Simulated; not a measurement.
## RbLuSe2 from a semilocal functional to hybrids

```cif
data_structure
_symmetry_space_group_name_H-M 'R-3m:H'
_symmetry_Int_Tables_number 166
_cell_length_a 4.1257
_cell_length_b 4.1257
_cell_length_c 23.6563
_cell_angle_alpha 90.000
_cell_angle_beta 90.000
_cell_angle_gamma 120.000
_cell_volume 348.72
loop_
_atom_site_label
_atom_site_type_symbol
_atom_site_symmetry_multiplicity
_atom_site_Wyckoff_symbol
_atom_site_fract_x
_atom_site_fract_y
_atom_site_fract_z
_atom_site_occupancy
Rb1 Rb 3 b 0.66667 0.33333 0.83333 1
Lu1 Lu 3 a 0.00000 0.00000 0.00000 1
Se1 Se 6 c 0.33333 0.66667 0.93501 1
```

All runs: unnamed code, plane waves and PAW, scalar-relativistic (no spin–orbit coupling), 4×4×4 k-mesh, Gaussian smearing of 0.05 eV, no spin polarisation. Semilocal reference PBE: gap 1.90 eV, pressure 1.4 GPa. The hybrids carry no U.

Task: What gap and pressure does HSE06-type hybrid with a screening parameter of 0.6 Å⁻¹ give at this geometry?

Result: Gap 2.24 eV, pressure 1.2 GPa.

Task: And the other functionals?

Result: 
| functional | gap | pressure (GPa) | cutoff (eV) | core-seconds |
| --- | --- | --- | --- | --- |
| HSE06-type hybrid with a screening parameter of 0.6 Å⁻¹ | 2.24 eV | 1.2 | 420 | 93 |
| PBE0-type hybrid with an exact-exchange fraction of 0.1 | 2.52 eV | 1.2 | 420 | 93 |
| HSE06-type hybrid with an exact-exchange fraction of 0.2 | 2.60 eV | 1.1 | 420 | 93 |
| HSE06-type hybrid with an exact-exchange fraction of 0.3 | 2.97 eV | 0.9 | 420 | 130 |
| PBE0-type hybrid with an exact-exchange fraction taken as 1/ε∞ | 3.02 eV | 1.1 | 420 | 300 |
| PBE0-type hybrid with an exact-exchange fraction of 0.3 | 3.79 eV | 0.9 | 420 | 100 |
| HSE06-type hybrid with an exact-exchange fraction of 0.45 and a screening parameter of 0.1 Å⁻¹ | 4.10 eV | 0.6 | 420 | 120 |
| PBE0-type hybrid with an exact-exchange fraction of 0.4 | 4.45 eV | 0.7 | 420 | 110 |

In the PBE0 form the gap grows almost linearly with the exact-exchange fraction, by 0.64 eV for each tenth. The dielectric-dependent PBE0 form takes the fraction 0.179 = 1/ε∞, that is ε∞ = 5.6. On shared hosts the hybrid runs at the reference's cutoff took roughly 23 to 75 times the core time of the semilocal one on the same mesh, with some more bands.

Caveats: core times come from shared hosts and scatter; gaps are read on a coarse mesh; stress loosely converged; the cell was built on a prototype listed for this compound, which may not be its ambient form.

Hardware used for the timed runs behind this: 4 threads of Intel Xeon Platinum 8488C (Sapphire Rapids). The machines were shared, and the program was a development build.
